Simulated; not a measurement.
Structure: In2GaAs3, ordered on the zincblende lattice (P3m1) with 6 atoms a cell, at its r2SCAN minimum. Ga is surrounded by 4 As at 2.45–2.55 Å; In is surrounded by 4 As at 2.61–2.65 Å; In is surrounded by 4 As at 2.61–2.63 Å; As is surrounded by 3 Ga at 2.55 Å and 1 In at 2.65 Å; As is surrounded by 4 In at 2.61–2.63 Å; As is surrounded by 1 Ga at 2.45 Å and 3 In at 2.61 Å.

Space group P3m1 (No. 156). a = 4.220 Å, b = 4.220 Å, c = 10.347 Å, α = 90.00°, β = 90.00°, γ = 120.00°
```json
{"atom": "Ga", "site": "1a", "symmetry": "3m.", "x": "0.0000", "y": "0.0000", "z": "0.0005"}
{"atom": "In", "site": "1c", "symmetry": "3m.", "x": "0.6667", "y": "0.3333", "z": "0.6733"}
{"atom": "In", "site": "1b", "symmetry": "3m.", "x": "0.3333", "y": "0.6667", "z": "0.3278"}
{"atom": "As", "site": "1c", "symmetry": "3m.", "x": "0.6667", "y": "0.3333", "z": "0.9291"}
{"atom": "As", "site": "1b", "symmetry": "3m.", "x": "0.3333", "y": "0.6667", "z": "0.5821"}
{"atom": "As", "site": "1a", "symmetry": "3m.", "x": "0.0000", "y": "0.0000", "z": "0.2373"}
```

3 runs of the program on this cell differ in the functional (and in the settings that go with it). Levels are in eV from each run's valence top; v1 is the last filled band, c1 the first empty one.

Run A, mean stress +2.2 GPa (compression positive):
```
point     v2     v1    c1    c2
    Γ  -0.10   0.00  0.00  0.78
    M  -1.52  -1.34  1.41  1.69
    K  -1.78  -1.64  2.20  2.21
    A  -0.23  -0.23  0.36  1.34
    L  -1.08  -1.00  0.78  1.69
    H  -2.17  -2.11  3.23  3.31
```

Run B, mean stress 0.0 GPa (compression positive):
```
point     v2     v1    c1    c2
    Γ   0.00   0.00  0.05  1.12
    M  -1.57  -1.38  1.68  1.97
    K  -1.84  -1.70  2.51  2.53
    A  -0.23  -0.23  0.64  1.73
    L  -1.12  -1.03  1.12  1.98
    H  -2.23  -2.17  3.60  3.67
```

Run C, mean stress +0.1 GPa (compression positive):
```
point     v2     v1    c1    c2
    Γ   0.00   0.00  0.34  1.46
    M  -1.65  -1.47  1.99  2.32
    K  -1.93  -1.79  2.86  2.88
    A  -0.25  -0.25  1.00  2.05
    L  -1.17  -1.09  1.46  2.31
    H  -2.35  -2.29  4.04  4.12
```

Problem. Match the runs to PBE, r2SCAN, HSE06.

Solution. A is PBE, B is r2SCAN, C is HSE06. In order of the gap: PBE 0, r2SCAN 0.05, HSE06 0.34 eV.

The cell comes from a prototype generator: it can be a known phase or a hypothetical one. Spin polarisation is off.

Spin-orbit coupling is left out, which matters wherever the heavy atoms make up the band edges.

The stress of a hybrid is loosely converged in these runs.

Gaps or overlaps of about a tenth of an eV are at the limit of these meshes: between the points read a gap can be smaller or closed.

The meshes of the hybrids are coarse, so their gaps aren't converged to the digits shown.

Wall times with 6 atoms in the input: PBE relaxation, 32 s; PBE band structure, 36 s; r2SCAN single point, 43 s; r2SCAN relaxation, 43 s; HSE06 single point, 6.3 min. They ran on 4 threads of AMD EPYC (Zen 3). Launch command: `dft run input.yaml --threads 4 --pin off --max-ram 6451MiB --backend cpu --events-out ev --progress --plain --runs-dir out`. Each time covers all that its run computed. The hosts were shared with other jobs. The program was a development build.
